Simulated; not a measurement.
The calculation used DFT PBE, scalar-relativistic, plane waves, PAW. All cells share a 420 eV cutoff and Γ-centred k meshes spaced about 0.3 Å⁻¹ or finer (0.25 for metals, 2π included). Collinear spin where magnetic atoms keep a moment.

Relaxed structures of IrBr2F, with energies over the first row. Coordination counts Br or F atoms around Ir (for each partner element, those within 1.25 times its shortest distance or 1.15 times the sum of covalent radii, where it is the nearest in units of that sum or under 1.3).

| # | form | sites | V (Å³/atom) | coordination | ΔE (meV/atom) | moments |
| --- | --- | --- | --- | --- | --- | --- |
| 1 | P4/mmm | Ir 1b; Br 2e; F 1a | 26.5 | Ir 6 | 0 | ferromagnetic moments up to 0.7 μB |
| 2 | C2/m | Ir 2a; Br 4i; F 2b | 33.4 | Ir 4 | 53 | ferromagnetic moments up to 0.8 μB |

A further structure, relaxed alike (ferromagnetic moments up to 0.2 μB):

```cif
data_structure
_symmetry_space_group_name_H-M 'P4/nmm:1'
_symmetry_Int_Tables_number 129
_cell_length_a 5.1049
_cell_length_b 5.1049
_cell_length_c 7.4994
_cell_angle_alpha 90.000
_cell_angle_beta 90.000
_cell_angle_gamma 90.000
_cell_volume 195.44
loop_
_atom_site_label
_atom_site_type_symbol
_atom_site_symmetry_multiplicity
_atom_site_Wyckoff_symbol
_atom_site_fract_x
_atom_site_fract_y
_atom_site_fract_z
_atom_site_occupancy
Ir1 Ir 2 c 0.00000 0.50000 0.93174 1
Br1 Br 2 a 0.00000 0.00000 0.00000 1
Br2 Br 2 c 0.00000 0.50000 0.61681 1
F1 F 2 c 0.00000 0.50000 0.19939 1
```

Question: Where does it fall in the ranking, and at what energy?

Answer: It is the lowest, 67 meV/atom below row 1, with space group P4/nmm (No. 129) and 24.4 Å³/atom. Counting Br or F atoms around Ir, this cell and row 1 both have Ir 6. Around Ir lie 1 F at 2.01 Å, 1 Br at 2.36 Å and 4 Br at 2.60 Å; around Br on a site of symmetry -4m2 lie 4 Ir at 2.60 Å and 4 F at 2.96 Å; around Br on a site of symmetry 4mm lies 1 Ir at 2.36 Å; around F lie 1 Ir at 2.01 Å and 5 Br at 2.96–3.13 Å.

Weakly bound directions are ill-defined at this level, which has no dispersion term (P4/nmm, C2/m), and this can change margins and order among such cells. These runs have no spin–orbit coupling, which can matter for Ir. Another magnetic order may lie lower. Cells relaxed within their symmetry can be saddle points. Some candidate types were left out of the draw beforehand, so a known form may be missing.

Wall time of the runs, where recorded: PBE cell relaxation (3 runs, 4 to 8 atoms), 44 s to 2.1 min each on one thread; PBE phonon run, 1.9 min on 3 threads. They ran on AMD EPYC 9R45 (Zen 5). Launch command of the longest: `dft run input.yaml --threads 1 --pin off --max-ram 2560MiB --backend cpu --events-out ev --progress --plain --runs-dir out`. Each time covers all that its run computed. The hosts were shared with other jobs. The program was a development build.
